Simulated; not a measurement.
Below is a relaxed structure of LiZr₃N₂. The cell was found from a structure generator's guess, not taken from experiment.

Level of theory: DFT PBE, scalar-relativistic, plane waves, PAW. Cutoff 420 eV, Γ-centred mesh, Gaussian smearing, no spin polarisation.

```
Li Zr N
1.0
     5.27457    0.00000    0.00000
    -2.63729    4.56791    0.00000
     0.00000    0.00000    4.90624
Li Zr N
1 3 2
Cartesian
  0.0000 0.0000 0.0000
  2.6373 0.0000 2.4531
  -1.3186 2.2840 2.4531
  1.3186 2.2840 2.4531
  0.0000 0.0000 3.1190
  0.0000 0.0000 1.7873
```

The zero of energy is the elements' standard structures at the same level (N₂ as a molecule); no fitted shifts are applied.

Q: Find its symmetry and describe it.

A: P6/mmm (No. 191). Conventional cell: a = 5.275 Å, c = 4.906 Å. Around Li lie 2 N at 1.79 Å, 2 N at 3.12 Å and 12 Zr at 3.60 Å; Zr has 4 Zr at 2.64 Å and 4 N at 2.72 Å; N is surrounded by 1 N at 1.33 Å, 1 Li at 1.79 Å and 6 Zr at 2.72 Å.

Q: How far does it lie from the elements in energy?

A: +0.61 eV/atom. The separate elements lie lower, so it is unstable against them.

Q: Is it a metal?

A: Yes, bands cross the Fermi level on the 12×12×8 mesh.

The last run used a 12×12×8 mesh (in the run's order of axes) for its 6-atom cell and Gaussian smearing of 0.10 eV. Symmetry constrained the relaxation, so the result can be a saddle point. Another cell of LiZr3N2 relaxed alike, in P6/mmm, lies 1.38 eV/atom lower, so this cell isn't the stable form at this level.

Wall time of the runs with 6 atoms in the input, where recorded: PBE single point (2 runs), 8.7 to 34 s each; PBE cell relaxation (3 runs), 76 s to 3.6 min each. They ran on one thread of Intel Xeon at 2.5 GHz (Skylake/Cascade Lake). Each time covers all that its run computed. The hosts were shared, so the times are rough. The program was a development build.
